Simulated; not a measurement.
A substitution in SrIr2

Method: PBE, scalar-relativistic; spin polarisation where moments were expected; PAW, 420 eV, Gaussian smearing of 0.05 eV.

SrIr2 was relaxed to zero pressure in the MgCu2-type structure.

The structure is cubic, space group Fd-3m (No. 227). The conventional cell has a = 7.744 Å, b = 7.744 Å, c = 7.744 Å, α = 90.00°, β = 90.00°, γ = 90.00°. Around Sr (site symmetry -43m) lie 12 Ir at 3.21 Å and 4 Sr at 3.35 Å. Ir (site symmetry -3m) has 6 Ir at 2.74 Å as nearest neighbours. Neighbours are those within 15 % of a site's shortest distance, so a longer bond may be listed from one end only.

Results for SrIr2: a (Å) 7.744, V (Å³/atom) 19.35, shortest unlike bond (Å) 3.21, gap (eV) metal, B0 (GPa) 148, E_f (eV/atom) -0.26.

**Question.** All Ir is replaced by Rh and the cell relaxed again in the same space group. What comes out?

**Answer.** SrRh2: a (Å) 7.752, V (Å³/atom) 19.41, shortest unlike bond (Å) 3.21, gap (eV) metal, B0 (GPa) 108, E_f (eV/atom) -0.23.

The volume changes by +0.3 %, or +0.1 % in mean length, and the shortest unlike bond by 0.00 Å. The bulk modulus goes from 147.8 to 108.0 GPa. Ir has 32 electrons more than Rh, yet its cell differs by only −0.3 % in volume: the lanthanide contraction and relativistic effects offset the extra shell.

Spin–orbit coupling is left out, which matters for the heaviest elements here. E_f is the formation energy from the elements run alike, at 0 K, without zero-point energy; it is good to about 0.01 eV/atom as a calculation.

All runs used the PAW datasets of the set soft_2.

Cost: 16 of the runs behind this (PBE single point; inputs of 6 atoms) needed 0.71 to 11 s of wall time each (median 0.95 s), on 4 threads of Intel Xeon 6975P-C (Granite Rapids). Launch command: `dft run input.yaml --threads 4 --pin off --max-ram 7168MiB --backend cpu --events-out ev --progress --plain --runs-dir out`. The hosts were shared with other jobs. The program was a development build.
